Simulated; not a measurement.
Theory: DFT PBE, scalar-relativistic, plane waves, PAW. All cells share a 420 eV cutoff and Γ-centred k meshes spaced at most about 0.3 Å⁻¹ (2π included). No spin polarisation in the final relaxations.

These are static total energies at zero pressure.

Two relaxed structures of YAl₃N₄:

A.

```xyz
8
Lattice="3.0716 -4.2870 0.0000 3.0716 4.2870 0.0000 0.0000 0.0000 3.0828" Properties=species:S:1:pos:R:3 pbc="T T T"
Y     3.0716    0.0000    0.0000
Al    0.0000    0.0000    0.0000
Al    1.5358    2.1435    1.5414
Al    1.5358   -2.1435    1.5414
N     3.0716   -2.2742    0.0000
N     4.7595    0.0000    1.5414
N     1.3838    0.0000    1.5414
N     3.0716    2.2742    0.0000
```

B.

```xyz
8
Lattice="3.2681 0.0000 0.0000 0.0000 3.2681 0.0000 0.0000 0.0000 9.2410" Properties=species:S:1:pos:R:3 pbc="T T T"
Y     1.6340    1.6340    0.0000
Al    0.0000    0.0000    6.6941
Al    0.0000    0.0000    2.5469
Al    1.6340    1.6340    4.6205
N     1.6340    0.0000    7.7472
N     0.0000    1.6340    1.4938
N     1.6340    0.0000    3.5883
N     0.0000    1.6340    5.6528
```

**Question.** Which is lower in energy, and by how much?

**Answer.** B is lower, by 148 meV/atom. A has Y and Al ordered on rock salt sites, space group Cmmm (No. 65), 10.1 Å³/atom and a gap of 1.76 eV on its mesh; B has Y and Al ordered on zinc blende sites, space group P-4m2 (No. 115), 12.3 Å³/atom and a gap of 2.08 eV. Counting N atoms around Al and Y (those within 1.25 times the shortest such distance or 1.15 times the sum of covalent radii), A has Y 6, Al 6 and B has Y 4, Al 4. The lower one is the more open, so pressure narrows the difference. Both come from invented guesses.

Kohn–Sham gaps at this level usually fall short of measured ones. Cells relaxed within their symmetry can be saddle points.

Time and hardware: of two of the runs behind this (PBE cell relaxation; inputs of 8 atoms), the shorter took 8.9 s of wall time and the longer 19 s, on one thread of AMD EPYC 9R45 (Zen 5). Launch command: `dft run input.yaml --threads 1 --pin off --max-ram 2560MiB --backend cpu --events-out ev --progress --plain --runs-dir out`. The hosts were shared with other jobs. The program was a development build.
